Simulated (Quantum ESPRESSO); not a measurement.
The system is GaF.

```
Ga F
1.0
     0.00000    2.57696    2.57696
     2.57696    0.00000    2.57696
     2.57696    2.57696    0.00000
Ga F
1 1
Direct
  0.25000 0.25000 0.25000
  0.00000 0.00000 0.00000
```

The cell was built by a generator and needn't be a form met in nature.

| Property | Result |
| --- | --- |
| Program | Quantum ESPRESSO 7.5 |
| Task | phonons and Raman activities |
| Functional | LDA |
| Potentials or basis | JTH 2.0 LDA |
| Cutoff | 612 eV |
| Density cutoff | 3674 eV |
| k mesh | 4 × 4 × 4, shifted |
| Occupations | fermi-dirac, width 0.05 eV |
| Spin | no spin polarisation |
| Form of the LDA correlation | PW92 |
| Mixing beta | 0.5 |
| Most SCF iterations | 120 |
| SCF threshold | 4e-10 Ry |
| Diago david ndim | 4 |
| Mixing mode | TF |

The cell and the atoms were relaxed first, to 20.00 Å³/atom (a = 3.839 Å, b = 3.839 Å, c = 3.839 Å, α = 60.00°, β = 60.00°, γ = 60.00°), and the response was taken there.

The first run showed a gap, so the response started from a second, tighter run with fixed occupations.

The run gives a transverse optical frequency of 92 cm⁻¹, an electronic dielectric constant of 4.84 and Born charges of ±1.50 e.

What are the longitudinal frequency and the static dielectric constant?

The longitudinal mode lies at 217 cm⁻¹, 125 cm⁻¹ over the transverse one, and the static constant is 26.71. The two agree with the Lyddane-Sachs-Teller relation: (217/92)² = 5.56 and 26.71/4.84 = 5.52.

Caveat: the volume moved by over 15 % at a fixed basis, so the end points are rough; the cutoff is low for these files, which shifts pressure and relaxed volume.

Timing: the Quantum ESPRESSO run behind this (2 atoms in its input) needed 23 min on one thread of Intel Xeon at 2.5 GHz (Skylake/Cascade Lake). The host was shared, so the time is rough.
